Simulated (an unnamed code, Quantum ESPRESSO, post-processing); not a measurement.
# Zr(0001), 4 layers, one monolayer of S on fcc sites against a metal electrode, part 4 of 6

Wanted: the capacitance of Zr(0001), 4 layers, one monolayer of S on fcc sites by the effective screening medium.

Quantum ESPRESSO 7.5; plane-wave DFT, PBE, GBRV ultrasoft pseudopotentials; geometry by the unnamed code with PAW datasets.

So far. Step 5 (Ground state): The electrode's potential over the Fermi level goes from 4.377 to 5.770 eV, the far face's from 4.186 to 4.186 eV. Step 6 (Ground state: charge 0.0136 e): The electrode's potential over the Fermi level goes from 5.770 to 7.171 eV, the far face's from 4.186 to 4.184 eV.

**7. SCF with pw.x: charge 0.0271 e**

Input file q4.in:

```
&control
  prefix = 'q4'
  outdir = './out'
  pseudo_dir = './pseudo'
  calculation = 'scf'
  tprnfor = .true.
/
&system
  ibrav = 0
  nat = 5
  ntyp = 2
  ecutwfc = 40
  ecutrho = 200
  occupations = 'smearing'
  smearing = 'mv'
  degauss = 0.02
  assume_isolated = 'esm'
  esm_bc = 'bc3'
  tot_charge = 0.0271
/
&electrons
  conv_thr = 1e-08
  mixing_beta = 0.4
  electron_maxstep = 120
  mixing_mode = 'local-TF'
  startingpot = 'file'
/
ATOMIC_SPECIES
  Zr  91.2240  zr_pbe_v1.uspp.F.UPF
  S   32.0600  s_pbe_v1.4.uspp.F.UPF
CELL_PARAMETERS angstrom
  3.22999999998630 0.00000000000000 0.00000000000000
  1.61499999999315 2.79726205421187 0.00000000000000
  0.00000000000000 0.00000000000000 25.71808500000000
ATOMIC_POSITIONS crystal
  Zr  0.666666666667 0.666666666667 -0.107813000259
  Zr  -0.000000000000 -0.000000000000 -0.007778530359
  Zr  0.666666666667 0.666666666667 0.094231483546
  Zr  -0.000000000000 -0.000000000000 0.196352236674
  S   0.333333333333 0.333333333333 0.259900529327
K_POINTS automatic
  12 12 1 0 0 0
```

Started as:

```console
> cp -r out/q3.save out/q4.save
> OMP_NUM_THREADS=1 mpirun -n 4 pw.x -nk 4 -in q4.in > q4.out
```

Output:

```text
[banner, memory and clock lines left out]
Program PWSCF v.7.5 starts
[...]
Message from routine setup:
[...]
number of electrons       =        53.97
     number of Kohn-Sham states=           32
     kinetic-energy cutoff     =      40.0000  Ry
     charge density cutoff     =     200.0000  Ry
[...]
number of k points=    19  Marzari-Vanderbilt smearing, width (Ry)=  0.0200
[...]
Dense  grid:    74985 G-vectors     FFT dimensions: (  27,  27, 225)
[...]
The initial density is read from file :
[...]
negative rho (up, down):  2.460E-01 0.000E+00
     Starting wfcs are   56 randomized atomic wfcs
[...]
negative rho (up, down):  2.471E-01 0.000E+00
[...]
estimated scf accuracy    <       4.43499457 Ry
[...]
negative rho (up, down):  2.470E-01 0.000E+00
[...]
estimated scf accuracy    <       0.20822902 Ry
[...]
negative rho (up, down):  2.468E-01 0.000E+00
[...]
estimated scf accuracy    <       0.04757394 Ry
[...]
negative rho (up, down):  2.460E-01 0.000E+00
[...]
estimated scf accuracy    <       0.01855207 Ry
[...]
negative rho (up, down):  2.460E-01 0.000E+00
[...]
estimated scf accuracy    <       0.02873915 Ry
[...]
negative rho (up, down):  2.457E-01 0.000E+00
[...]
estimated scf accuracy    <       0.00982987 Ry
[...]
negative rho (up, down):  2.456E-01 0.000E+00
[...]
estimated scf accuracy    <       0.00408123 Ry
[...]
negative rho (up, down):  2.456E-01 0.000E+00
[...]
estimated scf accuracy    <       0.00378404 Ry
[...]
negative rho (up, down):  2.457E-01 0.000E+00
[...]
estimated scf accuracy    <       0.00261825 Ry
[...]
negative rho (up, down):  2.458E-01 0.000E+00
[...]
estimated scf accuracy    <       0.00211366 Ry
[...]
negative rho (up, down):  2.457E-01 0.000E+00
[...]
estimated scf accuracy    <       0.00114725 Ry
[...]
negative rho (up, down):  2.457E-01 0.000E+00
[...]
estimated scf accuracy    <       0.00082105 Ry
[...]
negative rho (up, down):  2.457E-01 0.000E+00
[...]
estimated scf accuracy    <       0.00044160 Ry
[...]
negative rho (up, down):  2.457E-01 0.000E+00
[...]
estimated scf accuracy    <       0.00002131 Ry
[...]
negative rho (up, down):  2.457E-01 0.000E+00
[...]
estimated scf accuracy    <       0.00012227 Ry
[...]
negative rho (up, down):  2.458E-01 0.000E+00
[...]
estimated scf accuracy    <       0.00002922 Ry
[...]
negative rho (up, down):  2.458E-01 0.000E+00
[...]
estimated scf accuracy    <       0.00003441 Ry
[...]
negative rho (up, down):  2.458E-01 0.000E+00
[...]
estimated scf accuracy    <       0.00006687 Ry
[...]
negative rho (up, down):  2.459E-01 0.000E+00
[...]
estimated scf accuracy    <       0.00001143 Ry
[...]
negative rho (up, down):  2.459E-01 0.000E+00
[...]
estimated scf accuracy    <       0.00002944 Ry
[...]
negative rho (up, down):  2.460E-01 0.000E+00
[...]
estimated scf accuracy    <       0.00001032 Ry
[...]
negative rho (up, down):  2.460E-01 0.000E+00
[...]
estimated scf accuracy    <       0.00000555 Ry
[...]
negative rho (up, down):  2.460E-01 0.000E+00
[...]
estimated scf accuracy    <       0.00000030 Ry
[...]
negative rho (up, down):  2.460E-01 0.000E+00
[...]
estimated scf accuracy    <       0.00000075 Ry
[...]
negative rho (up, down):  2.460E-01 0.000E+00
[...]
estimated scf accuracy    <       0.00000077 Ry
[...]
negative rho (up, down):  2.460E-01 0.000E+00
[...]
estimated scf accuracy    <       0.00000067 Ry
[...]
negative rho (up, down):  2.460E-01 0.000E+00
[...]
estimated scf accuracy    <       0.00000070 Ry
[...]
negative rho (up, down):  2.460E-01 0.000E+00
[...]
estimated scf accuracy    <       0.00000085 Ry
[...]
negative rho (up, down):  2.460E-01 0.000E+00
[...]
estimated scf accuracy    <       0.00000048 Ry
[...]
negative rho (up, down):  2.460E-01 0.000E+00
[...]
estimated scf accuracy    <       0.00000030 Ry
[...]
negative rho (up, down):  2.460E-01 0.000E+00
[...]
estimated scf accuracy    <       0.00000030 Ry
[...]
negative rho (up, down):  2.460E-01 0.000E+00
[...]
estimated scf accuracy    <       0.00000002 Ry
[...]
negative rho (up, down):  2.460E-01 0.000E+00
[...]
estimated scf accuracy    <       0.00000010 Ry
[...]
negative rho (up, down):  2.460E-01 0.000E+00
[...]
the Fermi energy is    -8.5675 ev
!    total energy              =    -420.74196042 Ry
     estimated scf accuracy    <          9.2E-09 Ry
     smearing contrib. (-TS)   =      -0.00192254 Ry
     internal energy E=F+TS    =    -420.74003788 Ry
[...]
one-electron contribution =  -39616.34144623 Ry
     hartree contribution      =   19786.72492101 Ry
     xc contribution           =     -79.52902750 Ry
     ewald contribution        =   19488.40551485 Ry
     convergence has been achieved in  34 iterations
     negative rho (up, down):  2.460E-01 0.000E+00
[...]
Total force =     0.028610     Total SCF correction =     0.000553
[...]
```

This step gave:

* Fermi energy: -8.568 eV
* vacuum line at the lower end of the cell, over the Fermi level: 4.188 eV
* slope of the potential above: 0.5433 eV/Å
* vacuum line at the upper end of the cell, over the Fermi level: 8.568 eV

The electrode's potential over the Fermi level goes from 7.171 to 8.568 eV, the far face's from 4.184 to 4.188 eV.

**8. Ground state: charge 0.0542 e**

q5.in, as its differences from the input of step 7:

```diff
@@ -1,3 +1,3 @@
 &control
-  prefix = 'q4'
+  prefix = 'q5'
   outdir = './out'
@@ -18,3 +18,3 @@
   esm_bc = 'bc3'
-  tot_charge = 0.0271
+  tot_charge = 0.0542
 /
```

Started as:

```console
> cp -r out/q4.save out/q5.save
> OMP_NUM_THREADS=1 mpirun -n 4 pw.x -nk 4 -in q5.in > q5.out
```

Output:

```text
[banner, memory and clock lines left out]
Program PWSCF v.7.5 starts
[...]
Message from routine setup:
[...]
number of electrons       =        53.95
     number of Kohn-Sham states=           32
     kinetic-energy cutoff     =      40.0000  Ry
     charge density cutoff     =     200.0000  Ry
[...]
number of k points=    19  Marzari-Vanderbilt smearing, width (Ry)=  0.0200
[...]
Dense  grid:    74985 G-vectors     FFT dimensions: (  27,  27, 225)
[...]
The initial density is read from file :
[...]
negative rho (up, down):  2.459E-01 0.000E+00
     Starting wfcs are   56 randomized atomic wfcs
[...]
negative rho (up, down):  2.488E-01 0.000E+00
[...]
estimated scf accuracy    <      19.39811991 Ry
[...]
negative rho (up, down):  2.488E-01 0.000E+00
[...]
estimated scf accuracy    <       0.76743035 Ry
[...]
negative rho (up, down):  2.486E-01 0.000E+00
[...]
estimated scf accuracy    <       0.23767046 Ry
[...]
negative rho (up, down):  2.472E-01 0.000E+00
[...]
estimated scf accuracy    <       0.06206990 Ry
[...]
negative rho (up, down):  2.473E-01 0.000E+00
[...]
estimated scf accuracy    <       0.81000271 Ry
[...]
negative rho (up, down):  2.472E-01 0.000E+00
[...]
estimated scf accuracy    <       0.12954740 Ry
[...]
negative rho (up, down):  2.464E-01 0.000E+00
[...]
estimated scf accuracy    <       0.08714200 Ry
[...]
negative rho (up, down):  2.465E-01 0.000E+00
[...]
estimated scf accuracy    <       0.67303337 Ry
[...]
negative rho (up, down):  2.463E-01 0.000E+00
[...]
estimated scf accuracy    <       0.69407654 Ry
[...]
negative rho (up, down):  2.463E-01 0.000E+00
[...]
estimated scf accuracy    <       0.52166025 Ry
[...]
negative rho (up, down):  2.462E-01 0.000E+00
[...]
estimated scf accuracy    <       0.59560731 Ry
[...]
negative rho (up, down):  2.461E-01 0.000E+00
[...]
estimated scf accuracy    <       0.47717311 Ry
[...]
negative rho (up, down):  2.460E-01 0.000E+00
[...]
estimated scf accuracy    <       0.00000549 Ry
[...]
negative rho (up, down):  2.460E-01 0.000E+00
[...]
estimated scf accuracy    <       0.00000339 Ry
[...]
negative rho (up, down):  2.460E-01 0.000E+00
[...]
estimated scf accuracy    <       0.00000193 Ry
[...]
negative rho (up, down):  2.460E-01 0.000E+00
[...]
estimated scf accuracy    <       0.00000035 Ry
[...]
negative rho (up, down):  2.460E-01 0.000E+00
[...]
estimated scf accuracy    <       0.00000082 Ry
[...]
negative rho (up, down):  2.460E-01 0.000E+00
[...]
estimated scf accuracy    <       0.00000003 Ry
[...]
negative rho (up, down):  2.460E-01 0.000E+00
[...]
estimated scf accuracy    <       0.00000030 Ry
[...]
negative rho (up, down):  2.460E-01 0.000E+00
[...]
estimated scf accuracy    <       0.00000018 Ry
[...]
negative rho (up, down):  2.460E-01 0.000E+00
[...]
estimated scf accuracy    <       0.00000006 Ry
[...]
negative rho (up, down):  2.460E-01 0.000E+00
[...]
the Fermi energy is   -11.3870 ev
!    total energy              =    -420.72208979 Ry
     estimated scf accuracy    <          1.8E-09 Ry
     smearing contrib. (-TS)   =      -0.00204572 Ry
     internal energy E=F+TS    =    -420.72004407 Ry
[...]
one-electron contribution =  -39605.14978066 Ry
     hartree contribution      =   19775.53638257 Ry
     xc contribution           =     -79.51216083 Ry
     ewald contribution        =   19488.40551485 Ry
     convergence has been achieved in  49 iterations
     negative rho (up, down):  2.460E-01 0.000E+00
[...]
Total force =     0.029516     Total SCF correction =     0.000205
[...]
```

Numbers from this step:

| Quantity | Value |
| --- | --- |
| Fermi energy | -11.39 eV |
| vacuum line at the lower end of the cell, over the Fermi level | 4.182 eV |
| slope of the potential above | 1.087 eV/Å |
| vacuum line at the upper end of the cell, over the Fermi level | 11.39 eV |

The electrode's potential over the Fermi level goes from 8.568 to 11.388 eV, the far face's from 4.188 to 4.182 eV.

Gauss's law asks for a slope of 180.95 q/A = 1.085 eV/Å in the gap; the run gives 1.087.

Each curve counts from the Fermi level of its own run.

The potential energy (potential at -0.0271 e) oscillates, so the rows of the table below give means over windows of 2.58 Å about each position, cut where the curve ends. Its maxima inside the range that stand out by 2 % of the span (Å: eV): -1.5: -0.0854, 1.1: -0.0413, 3.8: 0.171, 5.9: -5.13, 8.5: 5.19. Its minima: -2.7: -26.8, -0.2: -26.6, 2.4: -26.5, 5.0: -26.6, 6.6: -12.5.

The runs together. The potential energy by z; means over each step:

| z (Å) | potential at -0.0271 e (eV) | potential at -0.0136 e (eV) | potential at 0 e (eV) | potential at 0.0136 e (eV) | potential at 0.0271 e (eV) | potential at 0.0542 e (eV) |
| --- | --- | --- | --- | --- | --- | --- |
| -11.51 | 4.18 | 4.19 | 4.19 | 4.18 | 4.19 | 4.18 |
| -8.93 | 4.18 | 4.19 | 4.19 | 4.18 | 4.19 | 4.18 |
| -6.35 | 4.10 | 4.11 | 4.11 | 4.11 | 4.11 | 4.10 |
| -3.77 | -7.35 | -7.35 | -7.35 | -7.35 | -7.35 | -7.35 |
| -1.19 | -11.0 | -11.0 | -11.0 | -11.0 | -11.0 | -11.0 |
| 1.39 | -10.6 | -10.5 | -10.5 | -10.5 | -10.5 | -10.5 |
| 3.97 | -10.4 | -10.4 | -10.4 | -10.4 | -10.4 | -10.4 |
| 6.55 | -7.32 | -7.30 | -7.29 | -7.27 | -7.26 | -7.23 |
| 9.13 | 4.85 | 5.23 | 5.62 | 6.01 | 6.41 | 7.22 |
| 11.71 | 3.68 | 4.72 | 5.77 | 6.83 | 7.89 | 10.0 |

**9. Potential against charge, and the capacitance**

Numbers from this step:

| Quantity | Value |
| --- | --- |
| mean capacitance (straight-line fit) | 1.719 μF/cm² |
| effective gap ε₀/C | 5.151 Å |

Electrode's potential less the Fermi level against charge of the slab:

| charge of the slab (1e13 e/cm²) | electrode's potential less the Fermi level (eV) |
| --- | --- |
| -3.00 | 3.00 |
| -1.51 | 4.38 |
| 0.00 | 5.77 |
| 1.51 | 7.17 |
| 3.00 | 8.57 |
| 6.00 | 11.4 |

Table of differential capacitance by charge of the slab:

| charge of the slab (1e13 e/cm²) | differential capacitance (μF/cm²) |
| --- | --- |
| -2.25 | 1.74 |
| -0.75 | 1.73 |
| 0.75 | 1.72 |
| 2.25 | 1.71 |
| 4.50 | 1.70 |

(Continued in part 5 of 6.)

[Logs are printed without paths, hosts, clocks, repeated set-up lines and the standing remarks that a program may print on its own settings, such as how far it seeks lower states.]

[Hosts, paths, dates, database ids (printed as entryN), source tags and the programs' standing remarks are cut or masked in the printed files.]

[Maps of the electrostatic potential energy from the unnamed code leave out the sawtooth potential of an applied field or a dipole correction, so their vacuum need not be flat; planar profiles and work functions include it.]
